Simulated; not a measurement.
`FC(F)(F)[SiH2]Cl` + `O[SiH2]F` → `F[SiH2]O[SiH2]Cl` + `FC(F)F` at 600 K and 1 bar (ligand exchange at the Si–C bond).

Computed with an electronic-structure code on PBE0-D4/def2-TZVP structures; ΔE is electronic, products minus reactants. CCSD(T)/CBS is the MP2 limit (def2-TZVPP, def2-QZVPP) plus CCSD(T) − MP2 in def2-TZVPP, frozen cores. This one scheme is used for every species. One conformer a species, not always the lowest.

```
           species  CCSD(T)/CBS energy (Eh)  H − E (kJ/mol)  S (J/(mol·K))
`FC(F)(F)[SiH2]Cl`              -1087.52884           145.4          442.1
        `O[SiH2]F`               -465.96250           127.7          331.5
`F[SiH2]O[SiH2]Cl`              -1215.52176           178.7          467.9
          `FC(F)F`               -338.02896            97.7          303.2
```

H − E and S are ideal-gas, rigid-rotor, harmonic terms from PBE0-D4/def2-TZVP, for one conformer and one mirror image of each species. 1 Eh = 2625.50 kJ/mol, R = 8.31446 J/(mol·K).

Q: By hand: ΔE, ΔH, ΔS and ΔG.

A: ΔE = (-1215.52176) + (-338.02896) − (-1087.52884) − (-465.96250) = -0.05938 Eh = -155.9 kJ/mol. Δ(H − E) = 178.7 + 97.7 − 145.4 − 127.7 = 3.3, so ΔH = -152.6 kJ/mol. ΔS = 467.9 + 303.2 − 442.1 − 331.5 = -2.5 J/(mol·K). ΔG = -152.6 − 600 × (-2.5)/1000 = -151.1 kJ/mol.

Q: By hand: the equilibrium constant, and the temperature at which ΔG would vanish if ΔH and ΔS stayed fixed.

A: log₁₀ K = −ΔG/(RT ln 10) = 13.2. ΔG = 0 at ΔH/ΔS = 61040 K, far beyond where these terms or the molecules hold.

The number of gas molecules stays the same, so ΔS is small and ΔH decides. A doubt of 5 kJ/mol in ΔE shifts log₁₀ K by 0.4 here. Other conformers and mirror images would add mixing entropy, several J/(mol·K) or more a flexible species. Modes under 60 cm⁻¹, often nearly free rotors, make the harmonic entropy too high. These are equilibria of isolated gas molecules and say nothing of rates. Largest T1 diagnostic: 0.012 (customary marks: 0.02 for closed shells, 0.045 for open ones).

Wall times of runs on species here (5 to 9 atoms): PBE0-D4/def2-TZVPP single point (4 runs), 0.65 to 5 s each on 2 to 4 threads; PBE0-D4/def2-TZVP relaxation (4 runs), 3.8 s to 2.4 min each on 2 to 4 threads; MP2/def2-QZVPP single point (3 runs), 7.5 to 28 s each on 2 to 4 threads; CCSD(T)/def2-QZVPP single point, 44 s on 4 threads; CCSD(T)/def2-TZVPP single point (4 runs), 4.3 s to 4.9 min each on 2 to 4 threads; PBE0-D4/def2-TZVP vibrational analysis (4 runs), 11 s to 3.5 min each on 2 to 4 threads. They ran on Arm Neoverse N1 or Arm Neoverse V2 (where recorded). Some hosts were shared, and the program was a development build.
